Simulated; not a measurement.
**Charge transition levels of H started in the widest void in wurtzite CdS**

Supercell of 97 atoms (a = 12.371 Å, b = 14.284 Å, c = 13.421 Å, α = 90.00°, β = 90.00°, γ = 90.00°), the single k point (¼, ¼, ¼) without its symmetry partners, the program with PAW and plane waves, without spin–orbit coupling. Each charge state was relaxed with PBEsol; other functionals are single points on PBEsol atoms; where several starts ran, each row takes the lowest. The valence top and gap of the host come from its small cell on a dense mesh, with the band extrema sought between the mesh points, lined up by the mean potential. Energies hold the monopole and alignment terms (assumed dielectric constant 9.0) and put the Fermi level at the host's valence top.

PBEsol (host gap 1.09 eV):

| charge | energy less that of q = +1 (eV) | moment (μB) | nearest atoms to the placed atom or the middle of the vacant sites (Å) |
| --- | --- | --- | --- |
| +1 | 0.000 | 0 (no spin) | S 1.37, Cd 2.71, Cd 2.74, Cd 2.80 |
| 0 | 2.111 | 1.0 | Cd 2.28, Cd 2.31, Cd 2.35, S 2.77 |
| −1 | 2.968 | 0 (no spin) | Cd 2.10, Cd 2.11, Cd 2.13, S 3.00 |

Where do the PBEsol transition levels lie? A level (q/q′) is [E(q′) − E(q)]/(q − q′).

Among the charges computed, from the valence top: (+1/−1) at 1.48 eV, above the gap. The state 0 is never the lowest among those computed.

With a host gap of 2.26 eV, estimate where HSE06 puts the levels of the charges +1, −1.

Among the charges computed, from the valence top: (+1/−1) at 2.10 eV, across charges that are missing here (it is a level only if those are never the lowest).

HSE06 (host gap 2.26 eV):

| charge | energy less that of q = +1 (eV) | moment (μB) | nearest atoms to the placed atom or the middle of the vacant sites (Å) |
| --- | --- | --- | --- |
| +1 | 0.000 | 0 (no spin) | S 1.37, Cd 2.71, Cd 2.74, Cd 2.80 |
| −1 | 4.209 | 0 (no spin) | Cd 2.10, Cd 2.11, Cd 2.13, S 3.00 |

A level within a few tenths of an eV of an edge may be shallow, or near the edge only because that functional's gap is too small. A cell of this size at one k point can't place a shallow carrier.

Each state relaxed from few starts and may have missed a lower structure; the structure can change with the charge, also beyond the atoms listed.

A level outside the gap means that one of its two charge states isn't stable for a Fermi level in the gap, in this cell.

Hydrogen changes its bonding partner with its charge. As H⁺ it sits 1.37 Å from sulfur, a normal S–H bond in which the bare proton shares a sulfur lone pair. As H⁻ it has left sulfur and lies nearest to cadmium, at 2.10 Å and slightly more. That is long for a terminal Cd–H bond and suggests a hydride held by largely ionic, multicentre bonding. The filled 1s shell is drawn to the electropositive cation and repelled by the sulfide ion. This strong relaxation at both ends probably helps to make the neutral atom unfavourable in PBEsol, the pattern of a negative-U centre.

Of the two charges computed with both functionals, H⁺ is favoured throughout the PBEsol gap and over most of the HSE06 gap. This fits the donor behaviour known for hydrogen in CdS, but the HSE06 level lies too close to the conduction edge to tell a shallow donor from a deep one. How far hydrogen dopes real crystals also depends on its solubility and its binding to native acceptors.

Wall times: PBEsol single point (6 runs, 2 to 96 atoms), 1.5 to 13 s each on 2 to 8 threads, plus one NVIDIA GB300 GPU for 5 of the runs; PBEsol relaxation (3 runs, 97 atoms), 19 to 33 s each on one NVIDIA GB300 GPU, with 8 threads; HSE06 single point (8 runs, 2 to 97 atoms), 2.8 s to 2.6 min each on 2 to 8 threads, plus one NVIDIA GB300 GPU for 7 of the runs. They ran on 2 to 8 threads of Arm Neoverse V2 (where recorded), plus one NVIDIA GB300 GPU for 15 of the runs. Launch command of the longest: `dft run in.yaml --threads 8 --pin off --max-ram 118750MiB --runs-dir r --events-out ev --progress --plain --backend cuda --devices 0,`. This isn't a like-for-like benchmark. Some machines were shared with other jobs. The program was a development build.
